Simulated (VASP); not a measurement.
# SiO: screened Coulomb integrals of an active space by constrained RPA, by functional

SiO, molecule in box, 2 atoms in the cell.

| Functional | Screened Coulomb integral, mean over all pairs of target states (eV) | Bare Coulomb integral, mean over all pairs (eV) | Time (s) |
|---|---|---|---|
| PBE | 7.83 | 9.24 | 29 |
| LDA | 7.87 | 9.29 | 25 |
| r2SCAN | 8.09 | 9.40 | 107 |
| PBE0 | 7.85 | 8.93 | 68 |

Limits: bands 6 and 7 have equal energies, and equal levels are mixed arbitrarily, so single integrals with them aren't fixed.

## Input of the first row

INCAR.step1:
```
SYSTEM = SiO
ALGO = Normal
EDIFF = 1E-7
ENCUT = 420
GGA = PE
ISMEAR = -1
LASPH = .TRUE.
LCHARG = .FALSE.
LWAVE = .TRUE.
NELM = 150
PREC = Accurate
SIGMA = 0.02
```

INCAR.step2, as INCAR.step1 but for:
```
- NELM = 150
+ LOPTICS = .TRUE.
+ NBANDS = 287
+ NELM = 40
+ NELMIN = 12
```

INCAR.step3:
```
SYSTEM = SiO
ALGO = CRPA
ENCUT = 420
ENCUTGW = 80
GGA = PE
ISMEAR = -1
LASPH = .TRUE.
LCHARG = .FALSE.
LOCALIZED_BASIS = BLOCH
LWAVE = .FALSE.
NBANDS = 288
NCRPA_BANDS = 5 6 7
NTARGET_STATES = 5 6 7
PREC = Accurate
PRECFOCK = Fast
SIGMA = 0.02
```

KPOINTS:
```
k-points
0
Gamma
  1 1 1
```

POSCAR:
```
SiO
1.0
   10.2800000000      0.0000000000      0.0000000000
    0.0000000000      9.4600000000      0.0000000000
    0.0000000000      0.0000000000      9.6500000000
O Si
1 1
Direct
    0.4376751000      0.5244714600      0.4664248700
    0.5623249000      0.4755285400      0.5335751300
```

Commands (each step's output is kept before the next begins):
```
cat potpaw_PBE.64/O_GW/POTCAR potpaw_PBE.64/Si_GW/POTCAR > POTCAR
cp INCAR.step1 INCAR
mpirun -np 8 vasp_std > vasp.out
cp INCAR.step2 INCAR
mpirun -np 8 vasp_std > vasp.out
cp INCAR.step3 INCAR
mpirun -np 8 vasp_std > vasp.out
```

Changes of the last row against the first:
```
(all steps)
+ LHFCALC = True
+ AEXX = 0.25
```

VASP 6.6.1 took 29 s on 8 cores (AMD EPYC 9R45 (Zen 5)), a shared host.
